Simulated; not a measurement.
Elements on the sites of an ideal fcc lattice, at a guessed lattice constant:

```xyz
16
Lattice="-3.9072 3.9072 -3.9072 3.9072 3.9072 3.9072 3.9072 -3.9072 -3.9072" Properties=species:S:1:pos:R:3 pbc="T T T"
Ru    1.9536   -1.9536   -3.9072
Ru    3.9072   -1.9536   -1.9536
Ru    0.0000    0.0000   -3.9072
Ru    1.9536    1.9536   -3.9072
Ru    3.9072    1.9536   -1.9536
Ru    1.9536    3.9072   -1.9536
Ru    0.0000    0.0000    0.0000
Rh    1.9536    0.0000   -1.9536
Rh    1.9536    1.9536    0.0000
Rh    3.9072    1.9536    1.9536
Rh   -1.9536    3.9072   -1.9536
Rh    0.0000    3.9072    0.0000
Au    3.9072    0.0000    0.0000
Au   -1.9536    1.9536   -3.9072
Au    0.0000    1.9536   -1.9536
Au    1.9536    3.9072    1.9536
```

Cell and atoms were relaxed without symmetry on coarser meshes and computed once more. Level of theory: DFT PBE, scalar-relativistic, plane waves, PAW.

Plane waves to 420 eV, a k mesh through Γ of 6×6×6 on the computed 16-atom cell and Gaussian smearing (0.10 eV); no spin polarisation.

The relaxation ran on 3×3×3 k points with a smearing of 0.1 eV, from sites shaken by 0.02 Å.

Question: What does the relaxation give?

Answer: A volume of 14.86 Å³/atom and no gap on the mesh. It lies 0.17 eV/atom above the elements' standard states (static lattices, no corrections for gases). The atoms leave their sites by 0.09 Å (root mean square) and 0.14 Å at most, and the cell stretches by up to 0.6 % at fixed volume.

```
Ru Rh Au
1.0
    -3.91166    3.88896   -3.89088
     3.89069    3.88926    3.91215
     3.92889   -3.91023   -3.92938
Ru Rh Au
7 5 4
Direct
  0.24449 0.00660 0.73695
  0.99682 0.23192 0.75784
  0.50391 0.99780 0.52175
  0.73815 0.50048 0.75755
  0.51454 0.75006 0.74090
  0.75250 0.76446 0.51569
  0.98283 0.99301 0.98255
  0.25966 0.24993 0.50947
  0.25102 0.50004 0.24955
  0.00169 0.74976 0.24985
  0.74820 0.24337 0.98338
  0.49597 0.48815 0.98800
  0.00343 0.50257 0.50100
  0.75237 0.99417 0.24991
  0.49540 0.25103 0.24907
  0.24407 0.74429 0.99720
```

Spin-orbit coupling is left out, which matters for the bands of heavy elements.

Cost: 2 runs of about 18 core-minutes in all (earlier runs that led there not counted), on Arm Neoverse V2 (shared hosts).